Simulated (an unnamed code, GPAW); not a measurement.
# A C7 chain between two Pb chains: relaxation, then transmission at several levels

Wanted: T(E) of a C7 chain between two Pb chains at a relaxed geometry in two programs, beside the unrelaxed structure.

Calculated with GPAW 26.7.0 and the unnamed code; unnamed-code plane waves; relaxation of the junction with the lead ends held, in the first sound run; inputs show where later runs differ.

### 1. The structure

The cell holds 19 atoms: 12 Pb and 7 C. Its edges and angles: a = 9.000 Å, b = 9.000 Å, c = 43.750 Å, α = 90.0°, β = 90.0°, γ = 90.0°. Regions: left lead, 6 atoms (6 Pb); channel, 7 atoms (7 C); right lead, 6 atoms (6 Pb). Vacuum lies along a and b. The structure is stacked along c, and the current runs across the ab planes.

### 2. Relaxation

Transmission follows bond lengths closely, so the atoms between the held lead ends are relaxed first, from a slightly shaken start that lets symmetry break.

The input, input.yaml:

```yaml
crystal:
  lattice:
    - [9.0, 0.0, 0.0]
    - [0.0, 9.0, 0.0]
    - [0.0, 0.0, 43.7504]
  atoms:
    - { symbol: Pb, position: [0.5, 0.5, 0.0331425541] }
    - { symbol: Pb, position: [0.5, 0.5, 0.0994276624] }
    - { symbol: Pb, position: [0.5, 0.5, 0.1657127706] }
    - { symbol: Pb, position: [0.5, 0.5, 0.2319978789] }
    - { symbol: Pb, position: [0.4987665841, 0.5033135956, 0.2985681439] }
    - { symbol: Pb, position: [0.4979394543, 0.5022404693, 0.3635737848] }
    - { symbol: C, position: [0.5019782821, 0.4981272343, 0.4123195123] }
    - { symbol: C, position: [0.5014636355, 0.497442504, 0.4403628553] }
    - { symbol: C, position: [0.5011397589, 0.4978461897, 0.4720010449] }
    - { symbol: C, position: [0.5026731998, 0.4960597825, 0.4980654015] }
    - { symbol: C, position: [0.5010561056, 0.5010401475, 0.528872749] }
    - { symbol: C, position: [0.5040529261, 0.5003233904, 0.5568936398] }
    - { symbol: C, position: [0.498751341, 0.499404022, 0.5870483626] }
    - { symbol: Pb, position: [0.4972259595, 0.49396696, 0.6352306108] }
    - { symbol: Pb, position: [0.5020421318, 0.4957138311, 0.70193787] }
    - { symbol: Pb, position: [0.5, 0.5, 0.7680021211] }
    - { symbol: Pb, position: [0.5, 0.5, 0.8342872294] }
    - { symbol: Pb, position: [0.5, 0.5, 0.9005723376] }
    - { symbol: Pb, position: [0.5, 0.5, 0.9668574459] }
kpoints:
  mp_grid: { grid: [1, 1, 2] }
hamiltonian:
  xc: pbe
scf:
  occupations: { method: fermi_dirac, width: 0.1 }
relax:
  f_tol: 0.03
  max_steps: 80
  constraints: [{ sites: [0, 1, 2, 3, 15, 16, 17, 18] }]
```

Launch:

```
dft run input.yaml --threads 4 --pin off --max-ram 8192MiB --backend cpu --events-out ev --progress --plain --runs-dir out
```

Numbers of over 12 decimals in the logs are rounded to 6 here.

What it wrote:

```text
Engine: dft, aarch64-unknown-linux-gnu
Pseudopotentials: kind: paw
Pseudopotential: Pb, paw, valence charge 14, recommended cutoff 420 eV (normal), Pb.paw
Pseudopotential: C, paw, valence charge 4, recommended cutoff 420 eV (normal), C.paw
Functional definition: PBE
  parameter kappa = 0.804
  parameter beta = 0.066725
  exchange = pbe_x(kappa = kappa, mu = beta*pi^2/3)
  correlation = pbe_c(beta = beta)
Crystal: 19 atoms, lattice volume = 3543.782 Å³
Basis set: ecut = 420 eV, 69151 PW (Γ), exchange–correlation on 128×128×600 points (8 copies of the dense FFT grid, shifted against one another)
Bands: 118, of which v1, the nominal top of the filled ones, is band 98 counted from 1 (97 counted from 0)
Symmetry: 1 space group operations
Space group: P1 (ITA 1), of the structure as read, at distance tolerance 1.5e-4 Å
k-points: 2
Non-local potential: Pb, projectors of the file, l = 0: 2, l = 1: 2, l = 2: 2, l = 3: 2
Non-local potential: C, projectors of the file, l = 0: 2, l = 1: 2, l = 2: 1
PAW form: soft (Blöchl's): semilocal exchange-correlation on the pseudo side does not see the compensation charge
PAW one-centre angular grid: Pb, 590 points (default); XC on 64 Gauss nodes
PAW one-centre angular grid: C, 110 points (default); XC on 64 Gauss nodes
Initial density: superposition of atomic densities (neutral atoms: chi_scale 0, normalization atom), corrected by the library's trained network
Initial wavefunctions: pseudopotential atomic-orbital guess
Functional: x = pbe(κ = 0.804, μ = 0.219515), c = pbe(β = 0.066725)
SCF iter   1: F=—  HF=-144608.047751 eV  |F-HF|=—  |Δ(HF+E_count)|=         —  Δρ=4.51e-3  dr2=5.01e0  ethr=1.77e-3  ⟨swp⟩=7.5  Hψ=961  notcnv=0
preconditioner: auto → LDOS  [metal: Δε(μ)=0.141 eV  Ē_g=5.841 eV  σ=0.100 eV  W_gap=0.34  n_scr=306 (ndim 8)  ℏωp=5.0 eV  f_vac=0.723  D(μ)=18.25/eV (n_scr^D=48)  β→1.0]
SCF iter   2: F=—  HF=-144607.870733 eV  |F-HF|=—  |Δ(HF+E_count)|=   1.77e-1  Δρ=3.43e-3  dr2=1.83e0  ethr=1.77e-3  ⟨swp⟩=3.0  Hψ=400  notcnv=0
SCF iter   3: F=—  HF=-144607.716393 eV  |F-HF|=—  |Δ(HF+E_count)|=   1.54e-1  Δρ=5.58e-4  dr2=9.32e-2  ethr=9.31e-4  ⟨swp⟩=2.0  Hψ=380  notcnv=0
SCF iter   4: F=—  HF=-144607.714050 eV  |F-HF|=—  |Δ(HF+E_count)|=   2.34e-3  Δρ=3.29e-4  dr2=5.65e-3  ethr=4.76e-5  ⟨swp⟩=2.0  Hψ=288  notcnv=0
SCF iter   5: F=—  HF=-144607.713650 eV  |F-HF|=—  |Δ(HF+E_count)|=   4.00e-4  Δρ=9.15e-5  dr2=1.11e-3  ethr=2.88e-6  ⟨swp⟩=2.0  Hψ=432  notcnv=0
SCF iter   6: F=—  HF=-144607.713693 eV  |F-HF|=—  |Δ(HF+E_count)|=   4.28e-5  Δρ=4.54e-5  dr2=1.27e-4  ethr=5.64e-7  ⟨swp⟩=2.0  Hψ=252  notcnv=0
SCF iter   7: F=-144607.713723 eV  HF=-144607.713729 eV  |F-HF|=6.05e-6  |Δ(HF+E_count)|=   3.64e-5  Δρ=1.54e-5  dr2=1.78e-5  ethr=1.15e-8  ⟨swp⟩=5.0  Hψ=1108  notcnv=0
SCF 1 converged in 7 iterations: F = -144607.713723 eV  dr2 = 1.78e-5
  greatest PAW one-centre occupation: 0.979 electrons in one spin orbital (limit 2), on the Pb atom at site 5 (counted from 0), in its partial waves of l = 2
relax step   1: F+E_penalty+E_count = -144607.71372304 eV  Δ(F+E_penalty+E_count) = +0.000e0 eV  max|allowed force component| = 1.423e1 eV/Å  Δτ_max = 0.0000 Å  (7 SCF iters, dr2 threshold 2.25e-5 eV, accepted)
Initial density: handed on by an earlier stage of this run
Initial wavefunctions: those handed on with the density
iter 1 solved again at ethr=4.63e-4 eV; its pass at ethr=3.10e-3 eV (dr2=9.07e-1 eV) is discarded
SCF iter   1: F=—  HF=-144608.845481 eV  |F-HF|=—  |Δ(HF+E_count)|=         —  Δρ=4.46e-3  dr2=9.21e-1  ethr=4.63e-4  ⟨swp⟩=1.0  Hψ=852  notcnv=0
preconditioner: auto → LDOS  [metal: Δε(μ)=0.014 eV  Ē_g=4.596 eV  σ=0.100 eV  W_gap=0.04  n_scr=306 (ndim 8)  ℏωp=4.5 eV  f_vac=0.720  D(μ)=19.35/eV (n_scr^D=52)  β→1.0]
SCF iter   2: F=—  HF=-144608.695131 eV  |F-HF|=—  |Δ(HF+E_count)|=   1.50e-1  Δρ=2.54e-3  dr2=3.31e-1  ethr=4.63e-4  ⟨swp⟩=3.0  Hψ=358  notcnv=0
SCF iter   3: F=—  HF=-144608.623314 eV  |F-HF|=—  |Δ(HF+E_count)|=   7.18e-2  Δρ=4.94e-4  dr2=1.67e-2  ethr=1.69e-4  ⟨swp⟩=2.0  Hψ=352  notcnv=0
SCF iter   4: F=—  HF=-144608.622466 eV  |F-HF|=—  |Δ(HF+E_count)|=   8.48e-4  Δρ=1.50e-4  dr2=2.20e-3  ethr=8.53e-6  ⟨swp⟩=2.0  Hψ=332  notcnv=0
SCF iter   5: F=—  HF=-144608.622571 eV  |F-HF|=—  |Δ(HF+E_count)|=   1.05e-4  Δρ=4.61e-5  dr2=1.81e-4  ethr=1.12e-6  ⟨swp⟩=2.0  Hψ=314  notcnv=0
SCF iter   6: F=-144608.622566 eV  HF=-144608.622581 eV  |F-HF|=1.48e-5  |Δ(HF+E_count)|=   1.00e-5  Δρ=1.40e-5  dr2=2.27e-5  ethr=5.10e-8  ⟨swp⟩=3.0  Hψ=949  notcnv=0
SCF 2 converged in 6 iterations: F = -144608.622566 eV  dr2 = 2.27e-5
relax step   2: F+E_penalty+E_count = -144608.62256625 eV  Δ(F+E_penalty+E_count) = -9.088e-1 eV  max|allowed force component| = 3.373e0 eV/Å  Δτ_max = 0.0806 Å  (6 SCF iters, dr2 threshold 1.00e-4 eV, accepted)
iter 1 solved again at ethr=1.83e-4 eV; its pass at ethr=3.10e-3 eV (dr2=3.59e-1 eV) is discarded
SCF iter   1: F=—  HF=-144608.921310 eV  |F-HF|=—  |Δ(HF+E_count)|=         —  Δρ=2.80e-3  dr2=3.61e-1  ethr=1.83e-4  ⟨swp⟩=2.0  Hψ=846  notcnv=0
preconditioner: auto → LDOS  [metal: Δε(μ)=0.008 eV  Ē_g=4.591 eV  σ=0.100 eV  W_gap=0.02  n_scr=306 (ndim 8)  ℏωp=4.5 eV  f_vac=0.720  D(μ)=18.76/eV (n_scr^D=48)  β→1.0]
SCF iter   2: F=—  HF=-144608.868692 eV  |F-HF|=—  |Δ(HF+E_count)|=   5.26e-2  Δρ=1.83e-3  dr2=1.86e-1  ethr=1.83e-4  ⟨swp⟩=3.0  Hψ=468  notcnv=0
SCF iter   3: F=—  HF=-144608.825391 eV  |F-HF|=—  |Δ(HF+E_count)|=   4.33e-2  Δρ=2.00e-4  dr2=3.41e-3  ethr=9.50e-5  ⟨swp⟩=2.0  Hψ=393  notcnv=0
SCF iter   4: F=—  HF=-144608.825627 eV  |F-HF|=—  |Δ(HF+E_count)|=   2.35e-4  Δρ=8.52e-5  dr2=4.87e-4  ethr=1.74e-6  ⟨swp⟩=2.0  Hψ=426  notcnv=0
SCF iter   5: F=-144608.825597 eV  HF=-144608.825614 eV  |F-HF|=1.70e-5  |Δ(HF+E_count)|=   1.30e-5  Δρ=2.73e-5  dr2=5.44e-5  ethr=5.10e-8  ⟨swp⟩=4.0  Hψ=1114  notcnv=0
SCF 3 converged in 5 iterations: F = -144608.825597 eV  dr2 = 5.44e-5
relax step   3: F+E_penalty+E_count = -144608.82559660 eV  Δ(F+E_penalty+E_count) = -2.030e-1 eV  max|allowed force component| = 8.000e-1 eV/Å  Δτ_max = 0.1092 Å  (5 SCF iters, dr2 threshold 1.00e-4 eV, accepted)
[... from here on, the SCF cycles and remarks between the steps are left out ...]
relax step   4: F+E_penalty+E_count = -144609.01221759 eV  Δ(F+E_penalty+E_count) = -1.866e-1 eV  max|allowed force component| = 1.200e0 eV/Å  Δτ_max = 0.1958 Å  (6 SCF iters, dr2 threshold 4.00e-5 eV, accepted)
relax step   5: F+E_penalty+E_count = -144609.24684108 eV  Δ(F+E_penalty+E_count) = -2.346e-1 eV  max|allowed force component| = 1.055e0 eV/Å  Δτ_max = 0.1965 Å  (5 SCF iters, dr2 threshold 8.99e-5 eV, accepted)
relax step   6: F+E_penalty+E_count = -144609.46936765 eV  Δ(F+E_penalty+E_count) = -2.225e-1 eV  max|allowed force component| = 8.949e-1 eV/Å  Δτ_max = 0.1962 Å  (5 SCF iters, dr2 threshold 1.00e-4 eV, accepted)
relax step   7: F+E_penalty+E_count = -144609.62910441 eV  Δ(F+E_penalty+E_count) = -1.597e-1 eV  max|allowed force component| = 3.397e-1 eV/Å  Δτ_max = 0.1950 Å  (5 SCF iters, dr2 threshold 1.00e-4 eV, accepted)
relax step   8: F+E_penalty+E_count = -144609.65396855 eV  Δ(F+E_penalty+E_count) = -2.486e-2 eV  max|allowed force component| = 9.639e-2 eV/Å  Δτ_max = 0.1158 Å  (6 SCF iters, dr2 threshold 1.66e-5 eV, accepted)
relax step   9: F+E_penalty+E_count = -144609.65993626 eV  Δ(F+E_penalty+E_count) = -5.968e-3 eV  max|allowed force component| = 3.412e-2 eV/Å  Δτ_max = 0.1348 Å  (7 SCF iters, accepted)
relax step  10: F+E_penalty+E_count = -144609.66306572 eV  Δ(F+E_penalty+E_count) = -3.129e-3 eV  max|allowed force component| = 7.808e-2 eV/Å  Δτ_max = 0.1149 Å  (8 SCF iters, accepted)
relax step  11: F+E_penalty+E_count = -144609.66619005 eV  Δ(F+E_penalty+E_count) = -3.124e-3 eV  max|allowed force component| = 8.750e-2 eV/Å  Δτ_max = 0.1603 Å  (7 SCF iters, accepted)
relax step  12: F+E_penalty+E_count = -144609.66934359 eV  Δ(F+E_penalty+E_count) = -3.154e-3 eV  max|allowed force component| = 5.049e-2 eV/Å  Δτ_max = 0.0494 Å  (5 SCF iters, dr2 threshold 7.66e-6 eV, accepted)
relax step  13: F+E_penalty+E_count = -144609.67198988 eV  Δ(F+E_penalty+E_count) = -2.646e-3 eV  max|allowed force component| = 1.086e-2 eV/Å  Δτ_max = 0.0833 Å  (7 SCF iters, accepted)
SCF iter   1: F=—  HF=-144609.678802 eV  |F-HF|=—  |Δ(HF+E_count)|=         —  Δρ=9.47e-4  dr2=2.48e-2  ethr=5.59e-5  ⟨swp⟩=4.0  Hψ=629  notcnv=0
preconditioner: auto → LDOS  [metal: Δε(μ)=0.090 eV  Ē_g=5.280 eV  σ=0.100 eV  W_gap=0.21  n_scr=306 (ndim 8)  ℏωp=4.8 eV  f_vac=0.716  D(μ)=16.24/eV (n_scr^D=48)  β→1.0]
SCF iter   2: F=—  HF=-144609.675294 eV  |F-HF|=—  |Δ(HF+E_count)|=   3.51e-3  Δρ=4.63e-4  dr2=1.13e-2  ethr=1.27e-5  ⟨swp⟩=3.0  Hψ=478  notcnv=0
SCF iter   3: F=—  HF=-144609.672466 eV  |F-HF|=—  |Δ(HF+E_count)|=   2.83e-3  Δρ=8.19e-5  dr2=3.63e-4  ethr=5.79e-6  ⟨swp⟩=3.0  Hψ=427  notcnv=0
SCF iter   4: F=—  HF=-144609.672471 eV  |F-HF|=—  |Δ(HF+E_count)|=   5.08e-6  Δρ=2.57e-5  dr2=3.85e-5  ethr=1.85e-7  ⟨swp⟩=3.0  Hψ=439  notcnv=0
SCF iter   5: F=—  HF=-144609.672641 eV  |F-HF|=—  |Δ(HF+E_count)|=   1.70e-4  Δρ=6.54e-6  dr2=3.21e-6  ethr=1.96e-8  ⟨swp⟩=2.0  Hψ=431  notcnv=0
SCF iter   6: F=—  HF=-144609.672643 eV  |F-HF|=—  |Δ(HF+E_count)|=   2.27e-6  Δρ=2.63e-6  dr2=4.46e-7  ethr=1.64e-9  ⟨swp⟩=2.0  Hψ=439  notcnv=0
SCF iter   7: F=—  HF=-144609.672643 eV  |F-HF|=—  |Δ(HF+E_count)|=   1.51e-7  Δρ=1.35e-6  dr2=1.08e-7  ethr=5.10e-11  ⟨swp⟩=6.0  Hψ=913  notcnv=0
SCF iter   8: F=-144609.672643 eV  HF=-144609.672643 eV  |F-HF|=3.29e-9  |Δ(HF+E_count)|=   3.61e-9  Δρ=2.06e-7  dr2=2.41e-9  ethr=5.10e-11  ⟨swp⟩=5.0  Hψ=841  notcnv=0
SCF 14 converged in 8 iterations: F = -144609.672643 eV  dr2 = 2.41e-9
relax step  14: F+E_penalty+E_count = -144609.67264313 eV  Δ(F+E_penalty+E_count) = -6.533e-4 eV  max|allowed force component| = 9.198e-3 eV/Å  Δτ_max = 0.0800 Å  (8 SCF iters, accepted)
SCF converged after 8 iterations
Free energy (F): -144609.672643 eV
Harris-Foulkes:  -144609.672643 eV  (|F-HF|=3.29e-9)
Internal energy: -144609.122481 eV  (E = F + TS)
E sigma→0 (E₀):  -144609.397562 eV
Entropy (-TS):   -0.550162 eV (-28.956 meV/atom)
Fermi energy:    -2.520238 eV
--- Per-component energies (eV) ---
  E_band       = -2949.211109
  E_kinetic    = 4065.340089
  E_local      = -38690.958057  (includes V_loc(G=0)·N_el)
  E_nonlocal   = 4389.174989
  E_hartree    = 16660.790544
  E_xc         = -2952.403309
  E_vxc        = -1960.306637  (∫ρ·V_xc dr)
  E_paw        = -125567.400912  (= ΣΔE_a)
  E_vpaw       = -4074.043289  (= ΣTr[D̂ρ^β])
  E_aug_tail   = 0.000632  (compensation charges beyond the density's cutoff)
  E_ewald      = -2513.666457
  E_smearing   = -0.550162  (= −TS)
  E_closure    = -0.000000  (closes the sum)
  Σ components = -144609.672643   (vs F -144609.672643, Δ=0.00e0)
--- Forces (eV/Å), atoms counted from 1 ---
  atom   1  Pb     0.01256439     0.00209871    -0.08058123
  atom   2  Pb    -0.00433872    -0.00064857    -0.14887491
  atom   3  Pb     0.00858390     0.00141747     0.22659017
  atom   4  Pb    -0.01694425    -0.00304704     0.42653730
  atom   5  Pb    -0.00430816    -0.00326789    -0.00724350
  atom   6  Pb     0.00147299     0.00169459    -0.00075064
  atom   7  C      0.00342860     0.00173450     0.00522691
  atom   8  C      0.00080165     0.00659891    -0.00420999
  atom   9  C      0.00042548    -0.00500222     0.00919774
  atom  10  C     -0.00542066    -0.00071209    -0.00557358
  atom  11  C     -0.00207093     0.00400222     0.00586997
  atom  12  C      0.00475899    -0.00639886     0.00122298
  atom  13  C      0.00056701    -0.00230431    -0.00718734
  atom  14  Pb     0.00332189     0.00554085     0.00212133
  atom  15  Pb    -0.00633341    -0.00335450     0.00755861
  atom  16  Pb    -0.02188457    -0.00352514    -0.44357481
  atom  17  Pb     0.01108517     0.00235131    -0.20390064
  atom  18  Pb    -0.00217730    -0.00032553     0.12696156
  atom  19  Pb     0.01645171     0.00313661     0.09061968
  max |Σ_I F_I| component: 1.62e-5 eV/Å
--- Relaxed structure (14 steps of the walk, 14 accepted, 0 SCFs on fresh bases) ---
  F+E_penalty+E_count = -144609.67264313 eV   max|allowed force component| = 9.198e-3 eV/Å
  atoms:
    - { symbol: Pb, position: [0.5, 0.5, 0.0331425541] }
    - { symbol: Pb, position: [0.5, 0.5, 0.0994276624] }
    - { symbol: Pb, position: [0.5, 0.5, 0.1657127706] }
    - { symbol: Pb, position: [0.5, 0.5, 0.2319978789] }
    - { symbol: Pb, position: [0.574793, 0.513447, 0.297283] }
    - { symbol: Pb, position: [0.404298, 0.481910, 0.368996] }
    - { symbol: C, position: [0.505477, 0.499990, 0.413688] }
    - { symbol: C, position: [0.509055, 0.501122, 0.442981] }
    - { symbol: C, position: [0.514123, 0.502770, 0.472826] }
    - { symbol: C, position: [0.515294, 0.503540, 0.502232] }
    - { symbol: C, position: [0.514501, 0.503931, 0.531609] }
    - { symbol: C, position: [0.509753, 0.503592, 0.561492] }
    - { symbol: C, position: [0.507107, 0.503350, 0.590766] }
    - { symbol: Pb, position: [0.403379, 0.482583, 0.635309] }
    - { symbol: Pb, position: [0.583866, 0.516597, 0.703021] }
    - { symbol: Pb, position: [0.5, 0.5, 0.768002] }
    - { symbol: Pb, position: [0.5, 0.5, 0.834287] }
    - { symbol: Pb, position: [0.5, 0.5, 0.900572] }
    - { symbol: Pb, position: [0.5, 0.5, 0.9668574459] }
```

It took 3 min on 4 threads of Arm Neoverse V1, shared host; peak memory 4.5 GiB.

Step by step:

```csv
step,energy less that of the first step (eV),largest force component (eV/Å)
1,0.0000,14.2327
2,-0.9088,3.3731
3,-1.1119,0.8000
4,-1.2985,1.1996
5,-1.5331,1.0546
6,-1.7556,0.8949
7,-1.9154,0.3397
8,-1.9402,0.0964
9,-1.9462,0.0341
10,-1.9493,0.0781
11,-1.9525,0.0875
12,-1.9556,0.0505
13,-1.9583,0.0109
14,-1.9589,0.0092
```

The atoms that moved most (Å):

| atom | dx | dy | dz | length |
| --- | --- | --- | --- | --- |
| Pb6 | -0.843 | -0.183 | 0.237 | 0.894 |
| Pb14 | -0.845 | -0.102 | 0.003 | 0.851 |
| Pb15 | 0.736 | 0.188 | 0.047 | 0.761 |
| Pb5 | 0.684 | 0.091 | -0.056 | 0.693 |
| C10 | 0.114 | 0.067 | 0.182 | 0.225 |
| C12 | 0.051 | 0.029 | 0.201 | 0.210 |
| C13 | 0.075 | 0.036 | 0.163 | 0.183 |
| C11 | 0.121 | 0.026 | 0.120 | 0.172 |

This step gave:

```yaml
free_energy: -144609.6726 eV
smearing_term_ts: 0.5502 eV
symmetry_operations: 1
```

The relaxation lowered the energy of the cell by 1.96 eV.

(Continued in part 2 of 4.)

[Logs are printed without paths, hosts, clocks, repeated set-up lines and the standing remarks that a program may print on its own settings, such as how far it seeks lower states.]

[Hosts, paths, dates, database ids (printed as entryN), source tags and the programs' standing remarks are cut or masked in the printed files.]
